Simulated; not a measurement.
# Trial structures of Sn2GeTe4: starts and ends

The calculation used DFT PBE, scalar-relativistic, plane waves, PAW. All cells share a 420 eV cutoff and Γ-centred k meshes spaced about 0.3 Å⁻¹ or finer (0.25 for metals, 2π included). No spin polarisation in the final relaxations.

Each guess was relaxed in cell and atoms at zero pressure, within the symmetry of its start. All energies are static (0 K, no zero-point motion). Coordination counts Ge or Te atoms around Sn (for each partner element, those within 1.25 times its shortest distance or 1.15 times the sum of covalent radii, where it is the nearest in units of that sum or under 1.3; a plus sign parts groups by distance over the sum of covalent radii).

```tsv
guess	made from	start group	V start (Å³/atom)	end group	V end (Å³/atom)	coordination at the end	gap on mesh (eV)	E over the lowest end (meV/atom)
1	a cell proposed by chemical analogy	R-3m	29.1	R-3m	31.4	Sn 6	0	0
2	Cu2WS4 type	I-42m	33.2	I-42m	34.9	Sn 4+4	0	89
3	a cell proposed by chemical analogy	C2/m	29.0	C2/m	32.2	Sn 6	0	21
4	LiTa2S4 type	P-3m1	27.6	P-3m1	32.1	Sn 3+3	0	42
5	a cell proposed by chemical analogy	Fd-3m	29.1	Fd-3m (spinel)	35.3	Sn 6	0	58
6	a cell proposed by chemical analogy	R3m	29.1	?	?	?	?	?
```

Guess 6 as it starts:

```yaml
crystal:
  lattice:
    - [2.10000, 1.21244, 13.33333]
    - [-2.10000, 1.21244, 13.33333]
    - [0.00000, -2.42487, 13.33333]
  atoms:
    - { symbol: Sn, position: [0.57300, 0.57300, 0.57300] }
    - { symbol: Sn, position: [0.00000, 0.00000, 0.00000] }
    - { symbol: Ge, position: [0.42700, 0.42700, 0.42700] }
    - { symbol: Te, position: [0.86700, 0.86700, 0.86700] }
    - { symbol: Te, position: [0.13300, 0.13300, 0.13300] }
    - { symbol: Te, position: [0.29000, 0.29000, 0.29000] }
    - { symbol: Te, position: [0.71000, 0.71000, 0.71000] }
```

Question: Predict the end of this guess and its energy over the lowest end.

Answer: It ends in space group R3m (No. 160), with a = 4.258 Å, c = 42.066 Å, 31.5 Å³/atom and no gap; its coordination is Sn 6. It lies 5 meV/atom over the lowest end, within the noise of guess 1 and below guess 3. Counting Ge or Te atoms around Sn, this end and the lowest (guess 1) both have Sn 6.

```cif
data_structure
_symmetry_space_group_name_H-M 'R3m:H'
_symmetry_Int_Tables_number 160
_cell_length_a 4.2584
_cell_length_b 4.2584
_cell_length_c 42.0660
_cell_angle_alpha 90.000
_cell_angle_beta 90.000
_cell_angle_gamma 120.000
_cell_volume 660.63
loop_
_atom_site_label
_atom_site_type_symbol
_atom_site_symmetry_multiplicity
_atom_site_Wyckoff_symbol
_atom_site_fract_x
_atom_site_fract_y
_atom_site_fract_z
_atom_site_occupancy
Sn1 Sn 3 a 0.33333 0.66667 0.09319 1
Sn2 Sn 3 a 0.66667 0.33333 0.33119 1
Ge1 Ge 3 a 0.33333 0.66667 0.23865 1
Te1 Te 3 a 0.00000 0.00000 0.13332 1
Te2 Te 3 a 0.66667 0.33333 0.20426 1
Te3 Te 3 a 0.66667 0.33333 0.04410 1
Te4 Te 3 a 0.00000 0.00000 0.28862 1
```

The zero of energy is the elements' standard structures at the same level; no fitted shifts are applied. The references include grey tin.

Question: Is the lowest end bound against the elements?

Answer: Yes: its formation energy is −0.16 eV/atom. Whether it is stable depends on the other phases of the system, which aren't compared here.

For metals, differences of a few meV/atom aren't resolved. Weakly bound directions are ill-defined at this level, which has no dispersion term (R-3m, R3m, P-3m1, I-42m), and this can change margins and order among such cells. Spin–orbit coupling, which can matter for Te, is left out. The zero gap of I-42m may come from the functional, which often closes small gaps. The reference form of Te is held partly by dispersion forces, which this level lacks. Cells relaxed within their symmetry can be saddle points. A lower structure may well exist outside this small set. Some structure types and database cells were kept out of the candidates from the start, so a known form may be missing.

Cost: 12 of the runs behind this (PBE cell relaxation; inputs of 7 to 14 atoms) needed 52 s to 20 min of wall time each (median 4 min), on 1 to 4 threads of Intel Xeon at 2.7 GHz. Launch command of the longest: `dft run input.yaml --threads 1 --pin off --max-ram 2560MiB --backend cpu --events-out ev --progress --plain --runs-dir out`. The hosts were shared, so the times are rough. The program was a development build.
